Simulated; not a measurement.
Elements on the sites of an ideal fcc lattice, at a guessed lattice constant:

```
Ru Ag Os Pt Au
1.0
    -3.90888    3.90888   -3.90888
     3.90888    3.90888    3.90888
     3.90888   -3.90888   -3.90888
Ru Ag Os Pt Au
2 1 9 3 1
Direct
  0.50000 0.00000 0.50000
  0.50000 0.25000 0.25000
  0.00000 0.00000 0.00000
  0.25000 0.00000 0.75000
  0.00000 0.25000 0.75000
  0.25000 0.25000 0.50000
  0.50000 0.75000 0.75000
  0.75000 0.00000 0.25000
  0.75000 0.75000 0.50000
  0.00000 0.75000 0.25000
  0.75000 0.25000 0.00000
  0.25000 0.75000 0.00000
  0.75000 0.50000 0.75000
  0.00000 0.50000 0.50000
  0.25000 0.50000 0.25000
  0.50000 0.50000 0.00000
```

Cell and atoms were relaxed without symmetry on coarser meshes and computed once more. All numbers below come from an electronic-structure code, DFT PBE, scalar-relativistic, plane waves, PAW.

Cutoff 420 eV; k points 6×6×6 on the computed 16-atom cell (Γ-centred); Gaussian smearing, width 0.10 eV; no spin polarisation.

The relaxation ran on 3×3×3 k points with a smearing of 0.1 eV, from sites shaken by 0.02 Å.

What does the relaxation give?

A volume of 14.81 Å³/atom and no gap on the mesh. It lies 0.36 eV/atom above the elements' standard states (static lattices, no corrections for gases). The atoms leave their sites by 0.06 Å (root mean square) and 0.09 Å at most, and the cell stretches by up to 0.6 % at fixed volume.

```
CELL_PARAMETERS angstrom
-3.90131 3.88171 -3.91991
3.89274 3.87388 3.92065
3.90241 -3.88245 -3.92176
ATOMIC_POSITIONS crystal
Ru 0.49995 0.99932 0.49881
Ru 0.50458 0.24240 0.25159
Ag 0.00235 0.00040 0.00054
Os 0.25105 0.99011 0.73726
Os 0.98955 0.24171 0.73640
Os 0.24676 0.24249 0.50218
Os 0.49586 0.75911 0.74807
Os 0.74764 0.00684 0.25852
Os 0.75390 0.75898 0.49997
Os 0.00999 0.75949 0.26283
Os 0.74238 0.24106 0.99411
Os 0.25917 0.75598 0.00382
Pt 0.74780 0.49256 0.74356
Pt 0.99947 0.49890 0.49889
Pt 0.25195 0.50797 0.25564
Au 0.50077 0.49882 0.00034
```

The final mesh leaves forces up to 0.09 eV/Å and stresses up to 0.5 GPa: the relaxation ran on a coarser mesh, so the cell's shape, its bonds and its energy belong partly to that mesh.

Spin-orbit coupling is left out, which matters for the bands of heavy elements.

Cost: 2 runs of about 12 core-minutes in all (earlier runs that led there not counted), on Intel Xeon Platinum 8488C (Sapphire Rapids) (shared hosts).